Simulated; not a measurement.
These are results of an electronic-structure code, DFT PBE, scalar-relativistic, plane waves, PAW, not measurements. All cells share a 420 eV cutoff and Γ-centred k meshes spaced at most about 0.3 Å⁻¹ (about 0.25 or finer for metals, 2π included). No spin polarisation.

Temperature and zero-point effects are left out.

Question: Which of these relaxed structures of Cu₃SbP₄ is the lowest in energy?
A.

```xyz
8
Lattice="5.3799 0.0000 0.0000 0.0000 5.3799 0.0000 0.0000 0.0000 5.3799" Properties=species:S:1:pos:R:3 pbc="T T T"
Cu    2.6899    2.6899    0.0000
Cu    2.6899    0.0000    2.6899
Cu    0.0000    2.6899    2.6899
Sb    0.0000    0.0000    0.0000
P     1.4609    1.4609    1.4609
P     1.4609    3.9190    3.9190
P     3.9190    1.4609    3.9190
P     3.9190    3.9190    1.4609
```

B.

```xyz
8
Lattice="3.8050 0.0000 0.0000 0.0000 3.8453 5.3311 0.0000 -3.8453 5.3311" Properties=species:S:1:pos:R:3 pbc="T T T"
Cu    0.0000    0.0000   10.5877
Cu    1.9025    1.8393    8.0001
Cu    1.9025   -1.8393    8.0001
Sb    0.0000    0.0000    5.4382
P     1.9025    0.0000    3.7526
P     0.0000   -2.1192    6.7739
P     0.0000    2.1192    6.7739
P     1.9025    0.0000    9.3157
```

Answer: A. The other, B, lies 39 meV/atom higher. Forms: A P-43m; B Amm2. Counting P atoms around Cu and Sb (those within 1.25 times the shortest such distance or 1.15 times the sum of covalent radii): A has Cu 4, Sb 4; B has Cu 4, Sb 4. Both come from invented guesses. Even the lowest of the cells shown lies +0.10 eV/atom against the elements.

Spin–orbit coupling, which can matter for Sb, is left out. Cells relaxed within their symmetry can be saddle points. Some structure types and database cells were kept out of the candidates from the start, so a known form may be missing.
